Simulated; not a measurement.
All numbers below come from DFT PBE, scalar-relativistic, plane waves, PAW. Settings: cutoff 420 eV, Γ-centred meshes spaced at most about 0.3 Å⁻¹, and about 0.25 Å⁻¹ or finer for metals (2π included), Gaussian smearing. No spin polarisation.

These are static total energies at zero pressure.

Two forms of HfAl3N were relaxed alike.

A.

```yaml
crystal:
  lattice:
    - [5.13184, 0.00000, 0.00000]
    - [-2.56592, 4.44431, 0.00000]
    - [0.00000, 0.00000, 4.14528]
  atoms:
    - { symbol: Hf, position: [0.00000, 0.00000, 0.50000] }
    - { symbol: Al, position: [0.50000, 0.00000, 0.00000] }
    - { symbol: Al, position: [0.00000, 0.50000, 0.00000] }
    - { symbol: Al, position: [0.50000, 0.50000, 0.00000] }
    - { symbol: N, position: [0.00000, 0.00000, 0.00000] }
```

B.

```yaml
crystal:
  lattice:
    - [5.68234, 0.00000, 0.00000]
    - [-2.84117, 4.92105, 0.00000]
    - [0.00000, 0.00000, 4.14359]
  atoms:
    - { symbol: Hf, position: [0.00000, 0.00000, 0.50000] }
    - { symbol: Al, position: [0.50000, 0.00000, 0.50000] }
    - { symbol: Al, position: [0.00000, 0.50000, 0.50000] }
    - { symbol: Al, position: [0.50000, 0.50000, 0.50000] }
    - { symbol: N, position: [0.00000, 0.00000, 0.00000] }
```

Task: Which arrangement of the elements on these sites is preferred, and by what margin?

Result: A is lower, by 62 meV/atom. The two share one framework of sites and differ in which element sits where. A has space group P6/mmm (No. 191), 18.9 Å³/atom and no gap on its mesh; B has space group P6/mmm (No. 191), 23.2 Å³/atom and no gap. Counting Al or Hf atoms around N (for each partner element, those within 1.25 times its shortest distance or 1.15 times the sum of covalent radii, where it is the nearest in units of that sum or under 1.3), A and B both have N 2. The denser one is the lower, and pressure would at first widen the difference. Even the lower one lies +0.34 eV/atom against the reference forms of the elements (uncorrected), so neither is stable at this level. Both come from invented guesses. The lowest form computed isn't among them: it has the antiperovskite type, space group Pm-3m (No. 221), 14.7 Å³/atom and lies 289 meV/atom below the best shown.

These runs have no spin–orbit coupling, which can matter for Hf. Cells relaxed within their symmetry can be saddle points.
